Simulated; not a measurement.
# What DFT gives for YbPS₄

```xyz
12
Lattice="-4.1946 4.0947 3.4852 4.2162 -4.2256 3.6591 4.1059 4.1369 -3.6344" Properties=species:S:1:pos:R:3 pbc="T T T"
S     4.1445    3.6826    1.8676
S    -1.6305    2.0038    3.6780
S     4.2529    0.3183    2.1735
S     1.5162    2.0169    3.8360
S    -0.0244    0.4418    1.6389
S     2.5933    2.0935   -0.3455
S    -0.0237    3.5654    1.4618
S     5.5536    2.0196   -0.2480
Yb    0.0034    6.0940    0.8255
Yb    4.3387   -2.2955    2.8042
P    -0.1079    2.0310    2.7565
P     4.0826    2.0944    0.8658
```

Single point with r2SCAN, no spin polarisation. Cutoff 500 eV, PAW datasets, 4×4×3 (shifted by 0, 0, 0.5 steps) k mesh, cold filling (width 0.0502 eV).

- Formation energy: -0.60 eV an atom against the elements' usual phases (free molecules for gases, crystals otherwise, with no correction for O₂ or N₂), so it is bound against them; other compounds may still compete. Relaxing would lower it.
- Charges: Bader charges in e: Yb +1.71, P +2.58 to +2.86, S -1.28 to -0.78. In the mean P gives up most and S takes most.
- At the Fermi level: It is a metal, with about 26 states/eV a cell as the mean within 0.25 eV of the Fermi level, mostly Yb f (73 %) and S p (24 %).
- Forces: The largest is on S2: 7.02 eV/Å, components (-5.37, 0.27, 4.51). It makes 171° with the line to a nearest neighbour, P11 at 1.78 Å, pointing away from it.

Origin: a cell with some sites substituted, so it need not be a known compound. Caveats: no spin polarisation, so a magnetic state may lie lower; the k mesh is coarse if the cell is a metal; atoms or cell far from equilibrium; f levels without a U or exact exchange are poorly placed.

The run behind this (12 atoms in its input) took 4.1 min (wall time) on 2 threads (processor not recorded). Command: `dft run input.yaml --threads 2 --pin off --max-ram 2560MiB --backend cpu --events-out ev --progress --plain --runs-dir out`. The program was a development build.
